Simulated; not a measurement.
The calculation used DFT PBE, scalar-relativistic, plane waves, PAW. All cells share a 420 eV cutoff and Γ-centred k meshes spaced at most about 0.3 Å⁻¹ (about 0.25 or finer for metals, 2π included). No spin polarisation.

These are static total energies at zero pressure.

**Question.** Which of these relaxed structures of TePtS3 is the lowest in energy?
A.

```
Te Pt S
1.0
     2.21321   -5.17111    0.00000
     2.21321    5.17111    0.00000
     0.00000    0.00000    5.71109
Te Pt S
1 1 3
Direct
  0.50000 0.50000 0.00000
  0.00000 0.00000 0.50000
  0.50000 0.00000 0.00000
  0.00000 0.50000 0.00000
  0.50000 0.50000 0.50000
```

B.

```
Te Pt S
1.0
     5.26603    0.00000    0.00000
     0.00000    5.26603    0.00000
     0.00000    0.00000    4.47153
Te Pt S
1 1 3
Direct
  0.50000 0.50000 0.00000
  0.00000 0.00000 0.00000
  0.00000 0.50000 0.00000
  0.50000 0.00000 0.00000
  0.00000 0.00000 0.50000
```

C.

```
Te Pt S
1.0
     4.71247    0.00000    0.00000
     0.00000    4.71247    0.00000
     0.00000    0.00000    4.71247
Te Pt S
1 1 3
Direct
  0.00000 0.00000 0.00000
  0.50000 0.50000 0.50000
  0.50000 0.00000 0.50000
  0.00000 0.50000 0.50000
  0.50000 0.50000 0.00000
```

D.

```
Te Pt S
1.0
     4.72483    0.00000    0.00000
     0.00000    4.72483    0.00000
     0.00000    0.00000    6.59555
Te Pt S
1 1 3
Direct
  0.50000 0.50000 0.60503
  0.00000 0.00000 0.34043
  0.00000 0.50000 0.39930
  0.50000 0.00000 0.39930
  0.50000 0.50000 0.94614
```

**Answer.** D. The next of these, B, lies 102 meV/atom higher. Forms: D P4mm; B P4/mmm; C cubic perovskite type, Pm-3m; A Cmmm. Counting S atoms around Pt and Te (those within 1.25 times the shortest such distance or 1.15 times the sum of covalent radii; a plus sign parts nearer from farther groups; the shortest distance is added where it exceeds 1.18 times the sum of covalent radii): D has Te 1+4, Pt 4; B has Te 4, Pt 2+4; C has Te 12 from 3.3 Å, Pt 6; A has Te 6, Pt 2. A holds S–S chains (shortest 2.21 Å) (bonds between like non-metal atoms; other contacts aren't counted). All come from invented guesses. Even the lowest of the cells shown lies +0.23 eV/atom against the elements.

Weakly bound directions are ill-defined at this level, which has no dispersion term (P4mm), and this can change margins and order among such cells. These runs have no spin–orbit coupling, which can matter for Pt and Te. Cells relaxed within their symmetry can be saddle points. Some types were kept out of the candidates beforehand, so the set may lack a known form.
